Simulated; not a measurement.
Input

```yaml
crystal:
  lattice:
    - [0.0, 2.2611878689, 2.2611878689]
    - [2.2611878689, 0.0, 2.2611878689]
    - [2.2611878689, 2.2611878689, 0.0]
  atoms:
    - { symbol: Ce, position: [0.0, 0.0, 0.0], spin: 1.0 }
hamiltonian:
  xc: lda
  pseudopotentials:
    kind: paw
    paw:
      Ce: "pseudopotentials/Ce.paw"
basis:
  ecutwfc: 420
  fft_grid_basis: typed
kpoints:
  mp_grid: { grid: [16, 16, 16], shift: [0, 0, 0] }
magnetization:
  spin_polarized: true
scf:
  occupations: { method: fermi_dirac, width: 0.05 }
  lower_state_search: "off"
output:
  stress: true
```

Terminal output

```
Warning: the record states the generating functional pbe (its physics header spells it `PBE`), which answers neither for hamiltonian.xc's functional nor for the lda family's — results may be inconsistent (PPs are generated against a specific XC)
band count auto-derived: 16, from the close of a first SCF at 11 (N_el = 12.0; filled up to band 6; 11 by the electrons, moments and atoms)
Engine: dft, aarch64-unknown-linux-gnu
Pseudopotentials: kind: paw
Pseudopotential: Ce, paw, valence charge 12, recommended cutoff 420 eV (normal) 
Functional definition: SPW92
  exchange = slater_x
  correlation = pw_c
Crystal: 1 atoms, lattice volume = 23.123 Å³
Basis set: ecut = 420 eV, 459 PW (Γ)
Bands: 11, of which v1, the nominal top of the filled ones, is band 6 counted from 1 (5 counted from 0)
Symmetry: 48 space group operations
Space group: Fm-3m (ITA 225), of the structure as read, at distance tolerance 2.8e-5 Å
Magnetic group: BNS 225.116 (UNI 1618), of the structure as read, at distance tolerance 2.8e-5 Å
k-points: 145 of 4096
Non-local potential: Ce, projectors of the file, l = 0: 3, l = 1: 2, l = 2: 2, l = 3: 3
PAW form: soft (Blöchl's): semilocal exchange-correlation on the pseudo side does not see the compensation charge
PAW frozen core: Ce, regenerated for the run's functional, and the local potential with it (the file was generated under x = pbe(κ = 0.804, μ = 0.2195149727645171), c = pbe(β = 0.06672455060314922))
PAW one-centre angular grid: Ce, 590 points (default); XC on 64 Gauss nodes
Initial density: superposition of atomic densities (chi_scale 0.1, normalization cell)
Starting moments: Σ|m| = 1 μB on 1 of 1 site
Initial wavefunctions: pseudopotential atomic-orbital guess
Functional: x = slater, c = lda
SCF iter   1: F=—  HF=-6401.311832 eV  |F-HF|=—  |Δ(HF+E_count)|=         —  Δρ=1.45e-1 (↑1.45e-1 ↓1.33e-1)  dr2=1.10e1  dr2_m=1.94e-1  M=0.164 μB ∫|m|=0.165 μB  β_m=0.30  ethr=3.10e-3  ⟨swp⟩=5.2  Hψ=18080  notcnv=0
SCF iter   2: F=—  HF=-6398.489449 eV  |F-HF|=—  |Δ(HF+E_count)|=    2.82e0  Δρ=9.09e-2 (↑9.09e-2 ↓8.63e-2)  dr2=4.08e0  dr2_m=9.54e-2  M=0.150 μB ∫|m|=0.150 μB  β_m=0.30  ethr=3.10e-3  ⟨swp⟩=4.4  Hψ=11301  notcnv=0  defer=86
SCF iter   3: F=—  HF=-6398.767235 eV  |F-HF|=—  |Δ(HF+E_count)|=   2.78e-1  Δρ=1.62e-1 (↑1.62e-1 ↓9.05e-2)  dr2=1.22e1  dr2_m=3.00e-1  M=0.656 μB ∫|m|=0.656 μB  β_m=1.00  ethr=3.10e-3  ⟨swp⟩=6.5  Hψ=16663  notcnv=0  defer=55
SCF iter   4: F=—  HF=-6397.682658 eV  |F-HF|=—  |Δ(HF+E_count)|=    1.08e0  Δρ=5.82e-2 (↑5.82e-2 ↓2.41e-2)  dr2=7.54e-1  dr2_m=1.21e-1  M=0.148 μB ∫|m|=0.148 μB  β_m=0.30  ethr=3.10e-3  ⟨swp⟩=5.2  Hψ=13501  notcnv=0  defer=20
SCF iter   5: F=—  HF=-6397.921816 eV  |F-HF|=—  |Δ(HF+E_count)|=   2.39e-1  Δρ=4.97e-2 (↑4.97e-2 ↓3.50e-2)  dr2=1.33e0  dr2_m=3.45e-2  M=0.105 μB ∫|m|=0.105 μB  β_m=0.30  ethr=3.10e-3  ⟨swp⟩=5.1  Hψ=9313  notcnv=0  defer=16
SCF iter   6: F=—  HF=-6397.894460 eV  |F-HF|=—  |Δ(HF+E_count)|=   2.74e-2  Δρ=4.40e-2 (↑4.40e-2 ↓3.36e-2)  dr2=1.14e0  dr2_m=1.89e-2  M=0.087 μB ∫|m|=0.087 μB  β_m=0.30  ethr=3.10e-3  ⟨swp⟩=2.5  Hψ=5195  notcnv=0  defer=4
...
SCF iter   4: F=-6397.663391 eV  HF=-6397.663391 eV  |F-HF|=1.41e-10  |Δ(HF+E_count)|=  1.06e-10  Δρ=7.70e-7 (↑7.70e-7 ↓6.48e-7)  dr2=2.11e-11  dr2_m=8.58e-11  M=0.000 μB ∫|m|=0.000 μB  β_m=0.89  ethr=3.93e-12  ⟨swp⟩=1.5  Hψ=12666  notcnv=0
SCF iter   5: F=-6397.663391 eV  HF=-6397.663391 eV  |F-HF|=1.46e-11  |Δ(HF+E_count)|=  2.03e-10  Δρ=2.26e-7 (↑2.11e-7 ↓2.26e-7)  dr2=2.88e-11  dr2_m=3.97e-12  M=0.000 μB ∫|m|=0.000 μB  ethr=1.00e-12  ⟨swp⟩=1.1  Hψ=11440  notcnv=0
WARN: the starting moments were not kept: the SCF closed with an absolute magnetisation of 4.5e-6 μB, where they sum to 1 μB in size (1 site). That is at most 0.1 of that sum. Measured as dr2_m measures the in/out step, that magnetisation stands 5.8e-12 eV from none, at or under the dr2_threshold of 1.0e-7 eV: it is no larger than a step whose dr2_m would equal this threshold. The system may hold no moment; this SCF shows only that its start led to no more than that. This SCF took its magnetisation from the state that an earlier stage of the run handed on, and the starting moments (crystal.atoms[].spin, magnetization.per_species, magnetization.initial_magnetization, or on a non-collinear deck that types none of these the spinor_matrix: blocks that start its atoms; where the total moment is fixed, keep their sum and leave initial_magnetization as it is) reach it only through that state. Under a hybrid functional, moments that its semilocal warm-up loses can be held through it (magnetization.spin_locking: {lock_spins: true, release_at_the_exchange_loop: true}, refused in a deck that types no crystal.atoms[].spin or magnetization.per_species, and beside md: or magnetic_configurations:, beside output.atomic_orbital_hamiltonian at one k-point under exchange of full range, and beside output.current_voltage). To try another start, change the starting moments or, where the run itself opened from a saved state (the deck's checkpoint.read, a session's seed or a resume), run it without that state.
SCF 2 converged in 5 iterations: F = -6397.663391 eV  dr2 = 2.88e-11
SCF converged after 19 iterations (14 of them on 11 bands)
Magnetization: 0.0000 μB (6.0000 up, 6.0000 down)
Absolute magnetization: 0.0000 μB (∫|ρ↑−ρ↓|, with the PAW one-centre terms)
Spin contamination: 0.0000 ħ² per cell (⟨S²⟩ above its minimum at these occupations)
Per-site moments (μB) at R_I (Å): [(3.2652461239053713e-6, 1.319093552399657)]
Free energy (F): -6397.663391 eV
Harris-Foulkes:  -6397.663391 eV  (|F-HF|=1.46e-11)
Internal energy: -6397.643855 eV  (E = F + TS)
E sigma→0 (E₀):  -6397.653623 eV
Entropy (-TS):   -0.019535 eV (-19.535 meV/atom)
Fermi energy:    18.754363 eV
--- Per-component energies (eV) ---
  E_band       = 48.663796
  E_kinetic    = 377.020517
  E_local      = -250.244616  (includes V_loc(G=0)·N_el)
  E_nonlocal   = -35.143021
  E_hartree    = 88.538929
  E_xc         = -223.797044
  E_vxc        = -250.314200  (∫ρ·V_xc dr)
  E_paw        = -5303.354229  (= ΣΔE_a)
  E_vpaw       = 30.267344  (= ΣTr[D̂ρ^β])
  E_aug_tail   = 0.000000  (compensation charges beyond the density's cutoff)
  E_ewald      = -1051.099741
  E_core_change = 0.435350  (= ΣΔE_core)
  E_smearing   = -0.019535  (= −TS)
  E_closure    = 0.000000  (closes the sum)
  Σ components = -6397.663391   (vs F -6397.663391, Δ=0.00e0)
--- Stress (GPa, compression-positive) ---
       -0.065949      -0.000000       0.000000
       -0.000000      -0.065949       0.000000
       -0.000000       0.000000      -0.065949
  P = ⅓ Tr σ = -0.0659 GPa (-0.659 kbar)
--- Band table (eV; the first three rows and the last of 290) ---
  k-point 0 ↑: bands = ["-16.2691", "3.3219", "3.3219", "3.3219", "16.2623", "18.3806", "19.1495", "19.1495", "19.1495", "20.0873", "20.0873", "20.0873", "20.4011", "20.4011", "20.4011", "24.4124"]
  k-point 1 ↑: bands = ["-16.2405", "3.1297", "3.3011", "3.3011", "16.4794", "18.3068", "19.1283", "19.1561", "19.1561", "19.8929", "19.8929", "20.0885", "20.4492", "20.6731", "20.6731", "24.3247"]
  k-point 2 ↑: bands = ["-16.1579", "2.6108", "3.2426", "3.2426", "16.9823", "18.2007", "19.0672", "19.1764", "19.1764", "19.6753", "19.6753", "20.0917", "20.5963", "21.0678", "21.0678", "24.1650"]
  k-point 144 ↓: bands = ["-15.1458", "0.6136", "0.6136", "1.6832", "17.3524", "18.7089", "18.7089", "18.9038", "19.5571", "19.5571", "19.8406", "19.9993", "20.9138", "20.9138", "23.5953", "28.9728"]
```

Launched by

```sh
dft run input.yaml --threads 2 --pin off --max-ram 5120MiB --backend cpu --events-out ev --progress --plain --runs-dir out
```

On 2 threads of Arm Neoverse V2 (shared host) this took about 8.1 s of wall time and 16 s of CPU time, with 0.34 GiB at the peak.

Open f shells have many self-consistent states, so the state found may not be the lowest.
